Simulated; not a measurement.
## What a trial cell of Si₃Ru relaxes into

The calculation used DFT PBE, scalar-relativistic, plane waves, PAW. Cutoff 420 eV, Γ-centred k mesh, Gaussian smearing, no spin polarisation in the final step.

Si₃Ru was placed on the AlF3 structure type (R-3c, No. 167), with Ru in place of Al, Si in place of F, at a guessed volume.

```
CELL_PARAMETERS angstrom
2.78571 1.60833 4.68803
-2.78571 1.60833 4.68803
0.00000 -3.21667 4.68803
ATOMIC_POSITIONS crystal
Si 0.17750 0.32250 0.75000
Si 0.75000 0.17750 0.32250
Si 0.32250 0.75000 0.17750
Si 0.82250 0.67750 0.25000
Si 0.25000 0.82250 0.67750
Si 0.67750 0.25000 0.82250
Ru 0.50000 0.50000 0.50000
Ru 0.00000 0.00000 0.00000
```

Cell and atoms relax at zero pressure; the relaxation can't lower the symmetry of the start. After a coarse first stage the cell is made exact in the group found at 0.06 Å.

Energies over the elements count from the elements' standard structures at the same level, with no empirical corrections.

Q: Describe the relaxed structure.

A: It keeps R-3c (No. 167), but not the shape of the type it started on. Conventional cell: a = 4.876 Å, c = 19.541 Å. Si has 2 Ru at 2.37 Å and 2 Si at 2.49 Å; around Ru lie 6 Si at 2.37 Å.

Space group R-3c:H (No. 167). a = 4.876 Å, b = 4.876 Å, c = 19.541 Å, α = 90.00°, β = 90.00°, γ = 120.00°
```csv
atom,site,symmetry,x,y,z
Si,18e,.2,0.2951,0.0000,0.2500
Ru,6b,-3.,0.6667,0.3333,0.3333
```

Q: What are its volume, energy, density and gap?

A: The volume per atom is 16.76 Å³ and the density is 4.59 g/cm³. The energy over the elements is 0.06 eV/atom. The gap on the 12×12×12 mesh is 0 eV (a metal).

The final run used a 12×12×12 mesh on its 8-atom cell and 0.10 eV smearing. The k mesh leaves about 4 meV/atom of noise in metals. Symmetry constrained the relaxation, so the result can be a saddle point. The steps took about 2.7 core-minutes in all.